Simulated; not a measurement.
Simulated. Plane-wave DFT: an element X is put into a periodic supercell of the crystal below and the atoms relax. X is one of the candidates, and is told by the neutral defect's formation energy over the elements (uncorrected), its moments where the run had spin, and its relaxed neighbours, eight at most.

```
cell
1.0
     4.7625    0.0000    0.0000
     0.0000    4.7625    0.0000
     0.0000    0.0000    4.7625
Yb Tl
1 3
Direct
  0.0000 0.0000 0.0000
  0.0000 0.5000 0.5000
  0.5000 0.5000 0.0000
  0.5000 0.0000 0.5000
```

| quantity | value |
| --- | --- |
| host atoms in supercell | 32 |
| functional | r2SCAN |
| wave cutoff | 500 eV |
| k mesh | 2, 2, 2 |
| k shift | 0.5, 0.5, 0.5 mesh steps |
| gaussian smearing | 0.05 eV |
| start displacement | 0.05 angstrom |
| electrons started on | no chosen atoms |
| candidate elements | H, Ca, Sc, Cu, Br, Hf |
| found formation energy | 0.024 eV |
| found largest move from host sites | 0.541 angstrom |

```
supercell vector  supercell times a (host cell vectors)  supercell times b (host cell vectors)  supercell times c (host cell vectors)
               A                                      0                                     -2                                      0
               B                                      2                                      0                                      0
               C                                      0                                      0                                      2
```

```csv
change element,change kind,change place a (host cell vectors),change place b (host cell vectors),change place c (host cell vectors)
X,interstitial,0,0,0.5
```

```
found neighbour element  found neighbour distance (angstrom)
                     Yb                                2.139
                     Yb                                2.142
                     Tl                                2.343
                     Tl                                2.349
                     Tl                                2.987
                     Tl                                2.996
```

Which element is X?

H.

Caveats: 4f shell without a U, which puts 4f levels too near the Fermi level; one random start near the defect, so other minima are possible; the supercell is small.

Wall-clock times: r2SCAN single point (32 atoms), 13 s; r2SCAN cell relaxation (4 atoms), 19 s; r2SCAN relaxation (33 atoms), 16 min. They ran on 8 threads of Arm Neoverse V1. Launch command: `dft run input.yaml --threads 8 --pin off --max-ram 14336MiB --backend cpu --events-out ev --progress --plain --runs-dir out`. This isn't a like-for-like benchmark. The machines were shared, so the times are rough. The program was a development build.
